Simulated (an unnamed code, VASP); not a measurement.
## AlH3 in VASP and in the unnamed code

File INCAR:

```
PREC     = Accurate       # precision mode
ENCUT    = 600            # plane-wave cutoff, eV
EDIFF    = 1E-6           # SCF threshold, eV
ISMEAR   = 0              # smearing method
SIGMA    = 0.02           # smearing width, eV
LREAL    = False          # projectors in reciprocal space
LASPH    = True           # aspherical terms in the spheres
NELM     = 100            # most SCF steps
ALGO     = Normal         # electronic algorithm
ISIF     = 3              # what is computed and relaxed
LWAVE    = False          # write WAVECAR
LCHARG   = False          # write CHGCAR
GGA      = PE             # functional
IBRION   = 2              # ionic algorithm
NSW      = 100            # ionic steps
EDIFFG   = -0.01          # ionic threshold
```

The input KPOINTS:

```
Automatic mesh
0
Gamma
  6 6 8
```

File POSCAR:

```
AlH3
1.0
    4.7423140286      0.0000000000      0.0000000000
    0.0000000000      4.7423140286      0.0000000000
    0.0000000000      0.0000000000      3.4357811183
Al H
2 6
Direct
    0.5000000000      0.5000000000      0.0000000000
    0.0000000000      0.0000000000      0.0000000000
    0.8053833482      0.3053833482      0.0000000000
    0.6946166518      0.8053833482      0.0000000000
    0.5000000000      0.5000000000      0.5000000000
    0.1946166518      0.6946166518      0.0000000000
    0.3053833482      0.1946166518      0.0000000000
    0.0000000000      0.0000000000      0.5000000000
```

Input for the unnamed code:

```yaml
crystal:
  lattice:
    - [4.7423140286, 0.0, 0.0]
    - [0.0, 4.7423140286, 0.0]
    - [0.0, 0.0, 3.4357811183]
  atoms:
    - { symbol: Al, position: [0.5, 0.5, 0.0] }
    - { symbol: Al, position: [0.0, 0.0, 0.0] }
    - { symbol: H, position: [0.8053833482, 0.3053833482, 0.0] }
    - { symbol: H, position: [0.6946166518, 0.8053833482, 0.0] }
    - { symbol: H, position: [0.5, 0.5, 0.5] }
    - { symbol: H, position: [0.1946166518, 0.6946166518, 0.0] }
    - { symbol: H, position: [0.3053833482, 0.1946166518, 0.0] }
    - { symbol: H, position: [0.0, 0.0, 0.5] }
basis:
  ecutwfc: 420
kpoints:
  mp_grid: { grid: [6, 6, 8] }
hamiltonian:
  xc: pbe
scf:
  occupations: { method: gaussian, width: 0.02 }
output:
  forces: true
  stress: true
  eigenvalues: true
  write_density: true
  write_potential: true
  elf: true
  volumetric_format: npy
relax:
  adjacent_minimum: "off"
  f_tol: 0.01
  max_steps: 80
  cell: { stress_tol: 0.05 }
```

Alike in both runs: task relaxation of cell and atoms; functional PBE; k mesh 6 × 6 × 8; occupations gaussian, width 0.02 eV; no spin polarisation.

|  | VASP | unnamed code |
| --- | --- | --- |
| version | VASP 6.6.1 | unnamed code |
| potentials or method | VASP PAW PBE potentials, release 64 (Al, H) | scalar-relativistic, plane waves, PAW |
| plane-wave cutoff (eV) | 600 | 420 |
| valence electrons in the cell | 12 | 12 |

```tsv
	VASP	unnamed code	unnamed code less VASP
gap on the k mesh at the Fermi level, each at its own relaxed structure (eV)	0.81	0.81	+0.007
relaxed volume (Å³/atom)	9.52	9.54	+0.018
relaxed cell length with the largest relative difference (Å)	4.712	4.717	+0.0051
```

A k mesh can miss the band edges. A hybrid or GW would open this gap; PBE tends to underestimate it.

Time and hardware:

- unnamed code: 13 s of wall time on 1 thread of an Arm Neoverse V1, started by `dft run input.yaml --threads 1 --pin off --max-ram 2048MiB --backend cpu --events-out ev --progress --plain --runs-dir out`.

Each run was timed once on a shared host, so it is rough. The unnamed code's time covers its whole relaxation, of 4 steps. The unnamed code was a development build. These times show the scale of the cost.
